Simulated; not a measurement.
Computed with DFT PBE, scalar-relativistic, plane waves, PAW. All cells share a 420 eV cutoff and Γ-centred k meshes spaced about 0.3 Å⁻¹ or finer (0.25 for metals, 2π included). No spin polarisation.

Relaxed structures of Si5PdW2, with energies over the first row. Coordination counts Si atoms around Pd and W (those within 1.25 times the shortest such distance or 1.15 times the sum of covalent radii; a plus sign parts nearer from farther groups).

```
#    form                       sites  V (Å³/atom)  coordination  ΔE (meV/atom)
1  P4/mmm  Si 2h, 2h, 1b; Pd 1a; W 2g         14.1     Pd 8, W 9              0
2    Cmmm      Si 8p, 2b; Pd 2d; W 4j         14.4   Pd 8, W 8+2             80
```

A further structure, relaxed alike:

```yaml
crystal:
  lattice:
    - [3.24584, 0.00000, 0.00000]
    - [0.00000, 3.24584, 0.00000]
    - [0.00000, 0.00000, 10.69190]
  atoms:
    - { symbol: Si, position: [0.50000, 0.50000, 0.87758] }
    - { symbol: Si, position: [0.00000, 0.00000, 0.74951] }
    - { symbol: Si, position: [0.50000, 0.50000, 0.12242] }
    - { symbol: Si, position: [0.00000, 0.00000, 0.25049] }
    - { symbol: Si, position: [0.00000, 0.00000, 0.50000] }
    - { symbol: Pd, position: [0.00000, 0.00000, 0.00000] }
    - { symbol: W, position: [0.50000, 0.50000, 0.64180] }
    - { symbol: W, position: [0.50000, 0.50000, 0.35820] }
```

**Question.** Place it among the others.

**Answer.** It is the lowest, 87 meV/atom below row 1, with space group P4/mmm (No. 123) and 14.1 Å³/atom. Counting Si atoms around Pd and W, this cell has Pd 10, W 9 and row 1 has Pd 8, W 9. Si on a site of symmetry 4mm is surrounded by 1 W at 2.52 Å, 5 Si at 2.62–2.67 Å, 4 Pd at 2.64 Å and 4 Si at 3.25 Å; Si on a second site of symmetry 4mm is surrounded by 4 W at 2.57 Å, 5 Si at 2.67 Å, 1 Pd at 2.68 Å and 4 Si at 3.25 Å; Pd is surrounded by 10 Si at 2.64–2.68 Å and 4 Pd at 3.25 Å; around W lie 5 Si at 2.52–2.57 Å, 4 Si at 2.75 Å, 1 W at 3.03 Å and 4 W at 3.25 Å; 1 more site not described.

Spin–orbit coupling, which can matter for W, is left out. Trial moments fell under 0.15 μB along the way in P4/mmm and Cmmm; another start might hold them. With atoms moved at random, row 1 and the further cell came back. Row 2 had no clear such test and can be a saddle point. Some structure types and database cells were kept out of the candidates from the start, so a known form may be missing.

Wall times, where recorded: PBE single point (3 runs, 8 atoms), 21 to 33 s each on one thread; PBE cell relaxation (3 runs, 8 atoms), 2.5 to 3.2 min each on one thread; PBE phonon run, 11 min on 3 threads. They ran on Intel Xeon at 2.7 GHz. Launch command of the longest: `dft run input.yaml --threads 3 --pin off --max-ram 7680MiB --backend cpu --events-out ev --progress --plain --runs-dir out`. Each time covers all that its run computed. The hosts were shared, and the program was a development build.
